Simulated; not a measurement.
The calculation used DFT PBE, scalar-relativistic, plane waves, PAW. Settings: cutoff 420 eV, Γ-centred meshes spaced at most about 0.3 Å⁻¹, and about 0.25 Å⁻¹ or finer for metals (2π included), Gaussian smearing. Spin is collinear.

All energies are static (0 K, no zero-point motion).

Two relaxed structures of MoF2:

1. (parallel moments up to 0.3 μB)

```cif
data_structure
_symmetry_space_group_name_H-M 'P4/mmm'
_symmetry_Int_Tables_number 123
_cell_length_a 4.0936
_cell_length_b 4.0936
_cell_length_c 2.5312
_cell_angle_alpha 90.000
_cell_angle_beta 90.000
_cell_angle_gamma 90.000
_cell_volume 42.42
loop_
_atom_site_label
_atom_site_type_symbol
_atom_site_symmetry_multiplicity
_atom_site_Wyckoff_symbol
_atom_site_fract_x
_atom_site_fract_y
_atom_site_fract_z
_atom_site_occupancy
Mo1 Mo 1 a 0.00000 0.00000 0.00000 1
F1 F 2 f 0.50000 0.00000 0.00000 1
```

2. (parallel moments up to 2.1 μB)

```cif
data_structure
_symmetry_space_group_name_H-M 'P4/nmm:1'
_symmetry_Int_Tables_number 129
_cell_length_a 3.7166
_cell_length_b 3.7166
_cell_length_c 6.1081
_cell_angle_alpha 90.000
_cell_angle_beta 90.000
_cell_angle_gamma 90.000
_cell_volume 84.37
loop_
_atom_site_label
_atom_site_type_symbol
_atom_site_symmetry_multiplicity
_atom_site_Wyckoff_symbol
_atom_site_fract_x
_atom_site_fract_y
_atom_site_fract_z
_atom_site_occupancy
Mo1 Mo 2 c 0.00000 0.50000 0.75058 1
F1 F 2 a 0.00000 0.00000 0.00000 1
F2 F 2 c 0.00000 0.50000 0.41478 1
```

Question: Which form is favoured at zero pressure, and by what margin per atom?

Answer: Cell 1 is lower, by 0.68 eV/atom. Cell 1 has space group P4/mmm (No. 123), 14.1 Å³/atom and no gap on its mesh; cell 2 has space group P4/nmm (No. 129), 14.1 Å³/atom and no gap. Counting F atoms around Mo (those within 1.25 times the shortest such distance or 1.15 times the sum of covalent radii; a plus sign parts nearer from farther groups), cell 1 has Mo 4 and cell 2 has Mo 1+4. Both come from invented guesses.

No dispersion correction is applied, so the spacing and binding between layers, chains or molecules are poorly described (P4/nmm), and this can change margins and order among such cells. The magnetic state reached may not be the lowest. Cells relaxed within their symmetry can be saddle points. Some structure types and database cells were kept out of the candidates from the start, so a known form may be missing.

The P4/mmm form is favoured by 0.68 eV/atom, and the likely reason is metal–metal bonding rather than denser packing, since both cells occupy 14.1 Å³/atom. Its square-planar MoF₄ units share fluorines within sheets and stack directly above one another, leaving Mo atoms only 2.5312 Å apart along c. At that distance the extended 4d orbitals of d⁴ Mo(II) overlap strongly, and the electrons probably enter Mo–Mo bonding bands, consistent with the small moments. In the P4/nmm cell the metal atoms are too far apart for such bonding, which probably helps larger moments of up to 2.1 μB survive, and four of the five Mo–F contacts are markedly longer than the fifth. The preference fits the known chemistry of the heavier molybdenum(II) halides, which gather their metal atoms into octahedral clusters. The energy difference ranks only these two arrangements and doesn't show that MoF₂ would resist disproportionation into molybdenum metal and a higher fluoride.
